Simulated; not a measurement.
# Bi started on a Ca site next to an O vacancy in rocksalt CaO, 63 atoms, charge +1

All numbers come from an electronic-structure code (PAW, plane waves, no spin–orbit coupling) at the single k point (¼, ¼, ¼) without its symmetry partners. The atoms were relaxed with PBEsol in a fixed cell; other functionals are single points on those atoms unless said otherwise. The valence top and gap of the host come from its small cell on a dense mesh, with the band extrema sought between the mesh points, lined up by the mean potential, PBEsol gap 3.54 eV, r²SCAN gap 4.19 eV. The charge correction uses an assumed dielectric constant of 11.9.

Cell: a = 9.535 Å, b = 9.535 Å, c = 9.535 Å, α = 90.00°, β = 90.00°, γ = 90.00°.

Nearest atoms after relaxation, from the placed atom (for vacancies from the middle of the vacant sites): O at 2.44 Å, O at 2.44 Å, O at 2.44 Å, O at 2.44 Å, O at 2.87 Å, Ca at 3.35 Å, Ca at 3.35 Å, Ca at 3.35 Å.

Chemical potentials μ are those of reference phases of the elements at zero temperature by the same functional (the usual solids, diamond for C, grey Sn, and the molecules H2, N2, O2, F2, Cl2, Br2 and S8).

```tsv
functional	E(defect) − E(host) − Σ nμ + q·E_VBM (eV)	monopole (eV)	alignment (eV)	formation energy at E_F = VBM (eV)	moment (μB)	wall time, shared host
PBEsol	7.49	0.18	0.05	7.72	0 (no spin)	6.8 s on NVIDIA GB300 (relaxation)
r²SCAN	8.10	0.18	0.06	8.34	0 (no spin)	5.7 s on NVIDIA GB300
```

**Question.** How does the monopole term follow by hand for this cubic cell?

**Answer.** q²·α·e²/(4πε₀)/(2εL) with the Madelung constant α = 2.837 and e²/4πε₀ = 14.40 eV·Å: 1 × 2.837 × 14.40 / (2 × 11.9 × 9.535) = 0.18 eV.

r²SCAN one-electron levels near the gap (the ten most localised at most), from the host's valence top, not corrected for the charge's images:

| level (eV) | spin | filling | atoms sharing it | element of the atom with most weight |
| --- | --- | --- | --- | --- |
| -0.28 | both | 2.00 | 27.4 | spread |
| -0.16 | both | 2.00 | 32.3 | spread |
| -0.14 | both | 2.00 | 23.3 | spread |
| -0.08 | both | 2.00 | 10.7 | O |
| 1.95 | both | 2.00 | 6.2 | Bi |

All elements are taken at their own reference at once; growth conditions shift these energies, within the limits that competing phases set.

One k point and a cell of this size can leave errors of several tenths of an eV in such numbers.
